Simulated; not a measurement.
# Thickness series of a Mo/GaN/Mo junction, part 3 of 7

Aim: the conductance of Mo/GaN/Mo junctions as the barrier thickens. Both electrodes are Mo bcc(001); the barrier is GaN zinc blende(001) (N and N faces). In the first transport cell, after relaxation, the nearest pair of electrode and barrier is Mo–N at 2.35 Å, along the normal, at the lower face and Mo–N at 2.35 Å, along the normal, at the upper one. All share a net of side 3.217 Å, which strains the lower electrode by +2.1 % and the barrier by +0.0 %, against typed lattice constants near PBE's. The first steps treat the bulk electrodes alone.

PBE DFT, plane waves, PAW files (the session's first sound run).

So far. Step 3 (Relaxation): The largest force component on a free atom ends at 0.033 eV/Å. At one or more of this run's solves the program warned of density in the dipole ramp over its bound, where dipole, forces and levels can be off.

**4. Transmission over a wide range of energy**

This step: PBE DFT, plane waves, PAW files; ballistic transmission by layer matching between semi-infinite leads.

System of this step: Mo/GaN/Mo. The cell holds 31 atoms: 22 Mo, 5 N and 4 Ga. Its edges and angles: a = 3.217 Å, b = 3.217 Å, c = 56.333 Å, α = 90.0°, β = 90.0°, γ = 90.0°. Regions: left electrode, 11 atoms (11 Mo); barrier, 9 atoms (5 N and 4 Ga); right electrode, 11 atoms (11 Mo). Vacuum lies along c.

The relaxed core is set between ideal electrode layers (this cell holds 9 atomic planes between the electrodes; where that differs from the relaxed slab, whole periods were copied in or cut out without a new relaxation), which the solver continues as semi-infinite leads. A wide energy window on a coarse mesh (10×10) shows where the Fermi level lies against the barrier's bands; the projected density of states shows how far the metals' states reach in.

File input.yaml:

```yaml
crystal:
  lattice:
    - [3.217, 0.0, 0.0]
    - [0.0, 3.217, 0.0]
    - [0.0, 0.0, 56.3329620583]
  atoms:
    - { symbol: Mo, position: [0.0, 0.0, 0.124261174] }
    - { symbol: Mo, position: [0.5, 0.5, 0.1519820994] }
    - { symbol: Mo, position: [0.0, 0.0, 0.1797030248] }
    - { symbol: Mo, position: [0.5, 0.5, 0.2074239502] }
    - { symbol: Mo, position: [0.0, 0.0, 0.2351448756] }
    - { symbol: Mo, position: [0.5, 0.5, 0.262865801] }
    - { symbol: Mo, position: [0.0, 0.0, 0.2905867264] }
    - { symbol: Mo, position: [0.5, 0.5, 0.3183076518] }
    - { symbol: Mo, position: [0.0, 0.0, 0.3460285772] }
    - { symbol: Mo, position: [0.5, 0.5, 0.3737495026] }
    - { symbol: Mo, position: [0.0, 0.0, 0.3981251508] }
    - { symbol: "N", position: [0.5, 0.5, 0.4155109247] }
    - { symbol: Ga, position: [0.5, 0.0, 0.4386738487] }
    - { symbol: "N", position: [0.0, 0.0, 0.459467772] }
    - { symbol: Ga, position: [0.0, 0.5, 0.4798207843] }
    - { symbol: "N", position: [0.5, 0.5, 0.5000000125] }
    - { symbol: Ga, position: [0.5, 0.0, 0.5201792391] }
    - { symbol: "N", position: [0.0, 0.0, 0.5405322489] }
    - { symbol: Ga, position: [0.0, 0.5, 0.561326169] }
    - { symbol: "N", position: [0.5, 0.5, 0.5844890904] }
    - { symbol: Mo, position: [0.0, 0.0, 0.6018748564] }
    - { symbol: Mo, position: [0.5, 0.5, 0.6262504974] }
    - { symbol: Mo, position: [0.0, 0.0, 0.6539714228] }
    - { symbol: Mo, position: [0.5, 0.5, 0.6816923482] }
    - { symbol: Mo, position: [0.0, 0.0, 0.7094132736] }
    - { symbol: Mo, position: [0.5, 0.5, 0.737134199] }
    - { symbol: Mo, position: [0.0, 0.0, 0.7648551244] }
    - { symbol: Mo, position: [0.5, 0.5, 0.7925760498] }
    - { symbol: Mo, position: [0.0, 0.0, 0.8202969752] }
    - { symbol: Mo, position: [0.5, 0.5, 0.8480179006] }
    - { symbol: Mo, position: [0.0, 0.0, 0.875738826] }
kpoints:
  mp_grid: { grid: [8, 8, 1] }
scf:
  occupations: { method: fermi_dirac, width: 0.1 }
  max_iter: 150
hamiltonian:
  xc: pbe
output:
  transmission:
    kmesh: [10, 10]
    e_range: [-4, 2]
    de: 0.1
    leads: [[4, 5], [25, 26]]
  dos: { projected: true, e_range: [-6, 5], de: 0.05 }
  write_potential: true
  write_density: true
  volumetric_format: npy
  elf: true
```

The run is started by

```
$ dft run input.yaml --threads 8 --pin off --max-ram 24576MiB --backend cpu --events-out ev --progress --plain --runs-dir out
```

Numbers of over 12 decimals in the logs are rounded to 6 here.

The log of the run:

```text
Warning: the atoms were moved onto the symmetric positions of the space group found under crystal.symmetry.tolerance 1.0e-5 (fractional; no operation is sought that the atoms, as they stand in a round, miss by more than twice it, and no atom is moved by as much as it), and the run uses the moved positions. Before a round's move an operation carried an atom to 1.06e-6 Å from where it should land, the largest such dist [...]
[...]
Crystal: 31 atoms, lattice volume = 582.995 Å³
Basis set: ecut = 420 eV, 11397 PW (Γ)
Bands: 231, of which v1, the nominal top of the filled ones, is band 193 counted from 1 (192 counted from 0)
Symmetry: 8 space group operations
[...]
k-points: 15 of 64
[...]
SCF iter   1: F=—  HF=-126079.484286 eV  |F-HF|=—  |Δ(HF+E_count)|=         —  Δρ=9.81e-3  dr2=3.26e1  ethr=1.77e-3  ⟨swp⟩=7.7  Hψ=13909  notcnv=0
[...]
SCF iter   9: F=-126079.340555 eV  HF=-126079.340555 eV  |F-HF|=8.00e-9  |Δ(HF+E_count)|=   6.71e-8  Δρ=2.40e-6  dr2=5.19e-8  ethr=2.60e-11  ⟨swp⟩=5.3  Hψ=11827  notcnv=0
SCF 1 converged in 9 iterations: F = -126079.340555 eV  dr2 = 5.19e-8
[...]
transmission: 221 of 2196 steps passed
transmission: 441 of 2196 steps passed
[...]
transmission: 2196 of 2196 steps passed
WARN: The output density's exchange-correlation potential varies sharply where the density is thin. Do not read a vacuum level from v_tot or v_xc, or from such a field of the output density. On a cell that repeats whose density bears no net charge and no dipole along the vacuum's axis use v_es (v_loc + v_h of the components); under efield.dipole_correction with no amplitude use v_es + v_field, which holds any externa [...]
SCF converged after 9 iterations
Free energy (F): -126079.340555 eV
[...]
Internal energy: -126078.672129 eV  (E = F + TS)
E sigma→0 (E₀):  -126079.006342 eV
Entropy (-TS):   -0.668426 eV (-21.562 meV/atom)
Fermi energy:    13.522854 eV
[...]
--- Band table (eV; the first three rows and the last of 15) ---
  k-point 0: bands = [... 189 lower, 13.0458, 13.0458, 13.0579, 13.0740, 13.0740, 13.0798, 13.0798, 13.0819, ... 34 higher]
  k-point 1: bands = [... 189 lower, 13.0562, 13.2423, 13.2533, 13.2567, 13.3465, 13.3773, 13.4016, 13.5958, ... 34 higher]
  k-point 2: bands = [... 189 lower, 12.9549, 13.2398, 13.2648, 13.2999, 13.3532, 13.6978, 13.7129, 13.8940, ... 34 higher]
  k-point 14: bands = [... 189 lower, 14.2983, 14.3154, 14.3154, 14.7411, 14.8679, 14.8686, 14.9552, 14.9778, ... 34 higher]
--- Transmission ---
  basis      : 89 plane waves across, 61 finite elements along
  points     : 36, standing for a mesh of 10 x 10
  energies   : 61 from -4.000000 to 2.000000 eV about the Fermi level, 0.100000 eV apart; the leads are filled to 0.000000 eV, and channels, transmission and decay are at 0.000000 eV
  crystal 0  : Mo1, at the sites [4, 5], period 1.5616 Å, over 15.62 Å; its Hamiltonian steps by up to 48.4 meV: too much for a lead, lay more layers or, if its atoms are ordered, name the step of that order
    offset         : up to 0.0000 Å between an atom of the period and one for which it stands
    channels       : 1.700000e0 a spin
    conductance    : none, the energies end too early or step too widely for 300 K: set another output.transmission.e_range or a lower de, or, where they end at an eighth of basis.ecutwfc, a higher one
    slowest decay  : 0.0240 /Å at (0.5000, 0.2000)
[...]
channels       : 1.700000e0 a spin
[...]
slowest decay  : 0.0097 /Å at (0.2000, 0.5000)
  junction   : crystal 0 to crystal 1, 14.73 to 41.44 Å
    transmission   : 4.859807e-2 a spin
[...]
```

Wall time 2.2 min (8 threads of Arm Neoverse V2, shared host); peak memory 5.7 GiB; 16 min of CPU time.

Numbers from this step:

```yaml
free_energy: -126079.3406 eV
fermi_energy: 13.52 eV
level_to_which_the_leads_are_filled: 0 eV from the Fermi level
transmission_at_the_fermi_level_a_spin_zone_mean: 0.04860
channels_of_the_lower_lead: 1.7
channels_of_the_upper_lead: 1.7
potential_step_in_the_lower_lead: 48.4 meV
potential_step_in_the_upper_lead: 21.6 meV
```

One spin. Table of transmission, zone mean by energy, zero at the Fermi level:

```
energy (eV)  transmission, zone mean
      -4.00                    0.448
      -3.70                    0.318
      -3.50                    0.316
      -3.40                    0.155
      -3.10                    0.117
      -2.90                   0.0526
      -2.70                   0.0857
      -2.60                   0.0162
      -2.30                  0.00714
      -2.00                   0.0124
      -1.70                   0.0116
      -1.40                  0.00338
      -1.10                  0.00541
      -0.90                  0.00498
      -0.60                  0.00149
      -0.30                   8.5e-4
       0.00                   0.0486
       0.30                   0.0362
       0.60                   0.0194
       0.90                   0.0867
       1.10                   0.0370
       1.40                    0.136
       1.50                    0.153
       1.70                    0.120
       2.00                    0.145
```

One spin. The open channels, zone mean by energy, zero at the Fermi level:

```
energy (eV)  lower lead  upper lead
      -4.00        2.17        2.17
      -3.70        1.81        1.81
      -3.40        1.25        1.25
      -3.10        1.59        1.59
      -2.90        2.25        2.25
      -2.60        2.53        2.53
      -2.30        1.95        1.95
      -2.00        2.11        2.11
      -1.70        3.43        3.43
      -1.40        2.76        2.76
      -1.10        2.06        2.06
      -0.90        1.78        1.78
      -0.60        1.54        1.54
      -0.30        1.62        1.62
       0.00         1.7         1.7
       0.30        2.14        2.06
       0.60        2.42        2.42
       0.90        3.02        3.02
       1.10        2.98        2.98
       1.40        2.91        3.02
       1.70        2.63        2.79
       2.00        2.26        2.26
```

Transmission over k1 and k2. At 0.0000 eV from the Fermi level; zeros and values more than six decades under the largest are shown at that floor.

log10 of the mean of each cell; the least values stand at a floor. Values, 10 rows by 10 columns:
```
-2.9 -0.9 -6.0 -6.0 -2.8 -3.3 -2.8 -6.0 -6.0 -0.9
-6.0 -6.0 -6.0 -6.0 -3.6 -3.0 -3.6 -6.0 -6.0 -6.0
-6.0 -6.0 -6.0 -2.8 -2.7 -6.0 -2.7 -2.8 -6.0 -6.0
-2.9 -2.8 -3.6 -2.7 -2.0  0.0 -2.0 -2.7 -3.6 -2.8
-2.9 -3.3 -3.0 -6.0  0.0 -0.6  0.0 -6.0 -3.0 -3.3
-2.9 -2.8 -3.6 -2.7 -2.0  0.0 -2.0 -2.7 -3.6 -2.8
-6.0 -6.0 -6.0 -2.8 -2.7 -6.0 -2.7 -2.8 -6.0 -6.0
-6.0 -6.0 -6.0 -6.0 -3.6 -3.0 -3.6 -6.0 -6.0 -6.0
-2.9 -0.9 -6.0 -6.0 -2.8 -3.3 -2.8 -6.0 -6.0 -0.9
-5.6 -2.9 -6.0 -6.0 -2.9 -2.9 -2.9 -6.0 -6.0 -2.9
```
Columns: k1 (b1) from -0.5 to 0.4; rows upwards: k2 (b2) from -0.5 to 0.4.

Open channels of the lower lead over k1 and k2. At 0.0000 eV from the Fermi level.

Ten even steps from '0' (0.00) to '9' (4.00):
```
5200797002
0000575000
0002555200
9755999557
9975999579
9755999557
0002555200
0000575000
5200797002
5500999005
```
Columns: k1 (b1) from -0.5 to 0.4; rows upwards: k2 (b2) from -0.5 to 0.4.

Projected DOS an atom over height of the atomic layer and energy from the Fermi level. Layers: Mo Mo Mo Mo Mo Mo Mo Mo Mo Mo Mo N Ga N Ga N Ga N Ga N Mo Mo Mo Mo Mo Mo Mo Mo Mo Mo Mo; projections on atoms miss part of the total, and the computed bands can run out at the top of the range; a column is the mean of 2 neighbouring layers, the last of those left over.

Ten even steps from '_' (0.01 states/eV) to '@' (2.87 states/eV), each cell a mean:
```
++======----________==========++
==----::::::________--::------++
--::::::::--________--::::::::++
==......::--________--........**
**::....::--________==::::..::@@
==::........________::........##
--::::::....________::..::::::==
========::..________::--======++
==++**++==..________--++++**==++
++====++==::________==++++====++
==------==::________--==----====
++==++++++::________==++++++++==
++********::......__++********==
==----==--........__::==----====
--==------..::::::..::==--====::
::++++++--....::::..::==++++==..
::==--====::::::::..--==----==..
..====------::::::::----====--__
__..::::::--......::--::::....__
________..::::..::::::..________
__________::..__......__________
__________::......::..__________
```
Columns: height of the atomic layer (Å) from 7.78 to 49.3 (not evenly spaced); rows upwards: energy from the Fermi level (eV) from -6 to 1.1.

ELF in the ca plane at fractional y = 0.000, with atoms of Mo and Ga and N within 0.2 Å of it. It is the smooth field of the valence electrons, not physical close to the nuclei.

Ten even steps from '0' (0.02) to '9' (0.81), each cell a mean:
```
87852423877833348778522249958951000137976973
66533543566424434775222225998630001223799841
22235554222245543321122112354200012211245310
43455445433454455421121000221000012100121000
32345455322344554321122001232000012100122100
33334553333234533442222223686410011222477620
88742433788623436887422237989841001125998962
75852324856833348658522259716962000138943883
```
Columns run along c (16.0 Å, from fractional 0.29 to 0.57 of the cell), rows up along a (3.2 Å). Atoms in or near the plane, at fractional coordinates: Mo at (0.29, 0.00), Mo at (0.35, 0.00), Mo at (0.40, 0.00), Ga at (0.44, 0.50), N at (0.46, 0.00), Ga at (0.52, 0.50), N at (0.54, 0.00).

Valence density in the ca plane at fractional y = 0.000, with atoms of Mo and Ga and N within 0.2 Å of it. It is the smooth field of the valence electrons, not physical close to the nuclei.

Ten steps, logarithmic in the rise over the least value, from '0' (0 e/Å³) to '9' (35 e/Å³), each cell a mean:
```
01356641111466531124665310012344310000001244
01234421111244311112443211112232100000011223
01111111001111111111111011464211000000256311
00000000000000000011100012798310000001389620
00111110000111110011110012687310000001378520
01122211111122211111232111232221100000133222
11245531111355421113554210012343210000001234
01356642112466531124665310002454310000001345
```
Columns run along c (16.0 Å, from fractional 0.26 to 0.55 of the cell), rows up along a (3.2 Å). Atoms in or near the plane, at fractional coordinates: Mo at (0.29, 0.00), Mo at (0.35, 0.00), Mo at (0.40, 0.00), Ga at (0.44, 0.50), N at (0.46, 0.00), Ga at (0.52, 0.50), N at (0.54, 0.00).

Electrostatic potential energy in the ca plane at fractional y = 0.000, with atoms of Mo and Ga and N within 0.2 Å of it. With pseudopotentials it is smooth inside the atoms' cores, unlike the true potential.

Values in eV, 5 rows by 16 columns, each cell a mean:
```
-22   9  14  11  -1 -15  14   5 -47  -9   3 -48  -5   8 -45 -13
  7  15  14  -3  -4  13  16  13   1  10  13   2  12  14   2  10
  5  16  14  -7  -8  13  16  16  12  14  14  13  15  15  14  14
  5  15  14   1  -1  10  15  12 -11   6  11 -11   8  13 -10   5
-36   6  14  13  -5 -27  14   2 -56 -14  -1 -57 -10   5 -54 -19
```
Columns run along c (16.0 Å, from fractional 0.45 to 0.74 of the cell; values clipped at the 3rd and 97th percentile), rows up along a (3.2 Å). Atoms in or near the plane, at fractional coordinates: N at (0.46, 0.00), Ga at (0.52, 0.50), N at (0.54, 0.00), Mo at (0.60, 0.00), Mo at (0.65, 0.00), Mo at (0.71, 0.00).

At the Fermi level the transmission is 0.049, as a zone mean for one spin on this coarse mesh. At the Fermi level the layers of this cell's barrier hold from 0.020 to 0.30 states an eV and atom. In the worse lead the potential repeats within 48 meV, which the program flags as too much for a lead, so G carries that doubt.

(Part 3 of 7 ends here.)

[Logs are printed without paths, hosts, clocks, repeated set-up lines and the standing remarks that a program may print on its own settings, such as how far it seeks lower states.]

[Hosts, paths, dates, database ids (printed as entryN), source tags and the programs' standing remarks are cut or masked in the printed files.]
